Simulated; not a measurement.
Input

```yaml
crystal:
  lattice:
    - [3.6895782851, 0.0, 0.0]
    - [-1.8447891426, 3.1952685242, 0.0]
    - [0.0, 0.0, 5.9024456267]
  atoms:
    - { symbol: Gd, position: [0.3333333333, 0.6666666667, 0.25], spin: 7.257 }
    - { symbol: Gd, position: [0.6666666667, 0.3333333333, 0.75], spin: 7.257 }
hamiltonian:
  xc: blyp
  pseudopotentials:
    kind: paw
    paw:
      Gd: "pseudopotentials/Gd.paw"
basis:
  ecutwfc: 420
  fft_grid_basis: typed
kpoints:
  mp_grid: { grid: [5, 5, 3], shift: [0, 0, 0] }
magnetization:
  spin_polarized: true
scf:
  occupations: { method: fermi_dirac, width: 0.1 }
```

Output

```
Engine: dft, x86_64-unknown-linux-gnu
Pseudopotentials: kind: paw
Pseudopotential: Gd, paw, valence charge 18, recommended cutoff 420 eV (normal) 
Functional definition: BLYP
  parameter beta = 0.0042
  parameter a = 0.04918
  parameter b = 0.132
  parameter c = 0.2533
  parameter d = 0.349
  exchange = b88_x(beta = beta)
  correlation = lyp_c(a = a, b = b, c = c, d = d)
Crystal: 2 atoms, lattice volume = 69.585 Å³
Basis set: ecut = 420 eV, 1387 PW (Γ), exchange–correlation on 50×50×80 points (8 copies of the dense FFT grid, shifted against one another)
Bands: 31, of which v1, the nominal top of the filled ones, is band 18 counted from 1 (17 counted from 0)
Symmetry: 24 space group operations
Space group: P63/mmc (ITA 194), of the structure as read, at distance tolerance 4.1e-5 Å
Magnetic group: BNS 194.263 (UNI 1493), of the structure as read, at distance tolerance 4.1e-5 Å
k-points: 10 of 75
Non-local potential: Gd, projectors of the file, l = 0: 3, l = 1: 2, l = 2: 2, l = 3: 3
PAW form: soft (Blöchl's): semilocal exchange-correlation on the pseudo side does not see the compensation charge
PAW frozen core: Gd, regenerated for the run's functional, and the local potential with it (the file was generated under x = pbe(κ = 0.804, μ = 0.2195149727645171), c = pbe(β = 0.06672455060314922))
PAW one-centre angular grid: Gd, 590 points (default); XC on 64 Gauss nodes
Initial density: superposition of atomic densities (chi_scale 0.1, normalization cell)
Starting moments: Σ|m| = 14.514 μB on 2 of 2 sites
Initial wavefunctions: pseudopotential atomic-orbital guess
Functional: x = b88, c = lyp
iter 1 solved again at ethr=5.33e-4 eV; its pass at ethr=3.10e-3 eV (dr2=1.92e-1 eV) is discarded
SCF iter   1: F=—  HF=-18706.461319 eV  |F-HF|=—  |Δ(HF+E_count)|=         —  Δρ=2.30e-2 (↑7.97e-3 ↓2.30e-2)  dr2=1.90e-1  dr2_m=1.42e-1  M=14.494 μB ∫|m|=14.494 μB  β_m=0.30  ethr=5.33e-4  ⟨swp⟩=1.0  Hψ=2907  notcnv=0
Mixer restart at iter 1: flushing history
spin=Collinear: Kerker preconditioning applied to the charge; magnetization (m = ρ↑ − ρ↓) channel mixes plain (no charge-response kernel on spin).
SCF iter   2: F=—  HF=-18706.543893 eV  |F-HF|=—  |Δ(HF+E_count)|=   8.26e-2  Δρ=1.97e-2 (↑6.40e-3 ↓1.97e-2)  dr2=1.59e-1  dr2_m=9.93e-2  M=14.542 μB ∫|m|=14.542 μB  β_m=0.43  ethr=5.29e-4  ⟨swp⟩=1.4  Hψ=628  notcnv=0
SCF iter   3: F=—  HF=-18706.751778 eV  |F-HF|=—  |Δ(HF+E_count)|=   2.08e-1  Δρ=7.64e-3 (↑3.36e-3 ↓7.64e-3)  dr2=3.11e-2  dr2_m=1.65e-2  M=14.750 μB ∫|m|=14.750 μB  β_m=0.65  ethr=4.42e-4  ⟨swp⟩=2.7  Hψ=1260  notcnv=0
SCF iter   4: F=—  HF=-18706.791703 eV  |F-HF|=—  |Δ(HF+E_count)|=   3.99e-2  Δρ=1.86e-3 (↑1.11e-3 ↓1.86e-3)  dr2=5.08e-3  dr2_m=6.46e-4  M=14.924 μB ∫|m|=14.924 μB  β_m=0.66  ethr=8.63e-5  ⟨swp⟩=2.0  Hψ=1320  notcnv=0
SCF iter   5: F=—  HF=-18706.792954 eV  |F-HF|=—  |Δ(HF+E_count)|=   1.25e-3  Δρ=6.40e-4 (↑6.40e-4 ↓6.04e-4)  dr2=6.38e-4  dr2_m=7.51e-5  M=14.945 μB ∫|m|=14.945 μB  β_m=0.73  ethr=1.41e-5  ⟨swp⟩=2.0  Hψ=1141  notcnv=0
SCF iter   6: F=—  HF=-18706.792985 eV  |F-HF|=—  |Δ(HF+E_count)|=   3.09e-5  Δρ=2.07e-4 (↑2.07e-4 ↓1.64e-4)  dr2=5.78e-5  dr2_m=2.16e-6  M=14.962 μB ∫|m|=14.962 μB  β_m=0.86  ethr=1.77e-6  ⟨swp⟩=2.0  Hψ=900  notcnv=0
SCF iter   7: F=—  HF=-18706.793037 eV  |F-HF|=—  |Δ(HF+E_count)|=   5.14e-5  Δρ=5.48e-5 (↑5.48e-5 ↓2.81e-5)  dr2=5.00e-6  dr2_m=2.09e-7  M=14.961 μB ∫|m|=14.961 μB  β_m=0.93  ethr=1.61e-7  ⟨swp⟩=2.0  Hψ=1027  notcnv=0
SCF iter   8: F=—  HF=-18706.793038 eV  |F-HF|=—  |Δ(HF+E_count)|=   1.46e-6  Δρ=1.89e-5 (↑1.12e-5 ↓1.89e-5)  dr2=3.83e-7  dr2_m=5.66e-8  M=14.961 μB ∫|m|=14.961 μB  β_m=0.97  ethr=1.39e-8  ⟨swp⟩=2.1  Hψ=1007  notcnv=0
SCF iter   9: F=—  HF=-18706.793039 eV  |F-HF|=—  |Δ(HF+E_count)|=   1.09e-6  Δρ=7.14e-6 (↑3.97e-6 ↓7.14e-6)  dr2=5.60e-8  dr2_m=5.32e-9  M=14.960 μB ∫|m|=14.960 μB  β_m=0.98  ethr=1.06e-9  ⟨swp⟩=2.0  Hψ=1101  notcnv=0
SCF iter  10: F=-18706.793039 eV  HF=-18706.793039 eV  |F-HF|=2.57e-9  |Δ(HF+E_count)|=   1.56e-7  Δρ=2.49e-6 (↑9.66e-7 ↓2.49e-6)  dr2=4.96e-9  dr2_m=9.43e-10  M=14.960 μB ∫|m|=14.960 μB  ethr=1.56e-10  ⟨swp⟩=1.4  Hψ=1799  notcnv=0
SCF 1 converged in 10 iterations: F = -18706.793039 eV  dr2 = 4.96e-9
SCF converged after 10 iterations
Magnetization: 14.9601 μB (25.4801 up, 10.5199 down)
Absolute magnetization: 14.9601 μB (∫|ρ↑−ρ↓|, with the PAW one-centre terms)
Spin contamination: 0.0309 ħ² per cell (⟨S²⟩ above its minimum at these occupations)
Per-site moments (μB) at R_I (Å): [(7.250031123648353, 1.5013741331969321), (7.250031123648354, 1.5013741331969321)]
Free energy (F): -18706.793039 eV
Harris-Foulkes:  -18706.793039 eV  (|F-HF|=2.57e-9)
Internal energy: -18706.624740 eV  (E = F + TS)
E sigma→0 (E₀):  -18706.708890 eV
Entropy (-TS):   -0.168299 eV (-84.150 meV/atom)
Fermi energy:    12.017932 eV
--- Per-component energies (eV) ---
  E_band       = -69.523767
  E_kinetic    = 800.605932
  E_local      = -4358.790491  (includes V_loc(G=0)·N_el)
  E_nonlocal   = 583.374633
  E_hartree    = 1803.410163
  E_xc         = -456.767279
  E_vxc        = -493.008872  (∫ρ·V_xc dr)
  E_paw        = -12951.482297  (= ΣΔE_a)
  E_vpaw       = -208.529517  (= ΣTr[D̂ρ^β])
  E_aug_tail   = 0.000000  (compensation charges beyond the density's cutoff)
  E_ewald      = -4127.255202
  E_core_change = 0.279801  (= ΣΔE_core)
  E_smearing   = -0.168299  (= −TS)
  E_closure    = 0.000000  (closes the sum)
  Σ components = -18706.793039   (vs F -18706.793039, Δ=0.00e0)
```

With an open f shell the SCF can settle in more than one state.

Run time: the run behind this (2 atoms in its input) took 1 s of wall time on 4 threads (processor not recorded). The program was a development build.
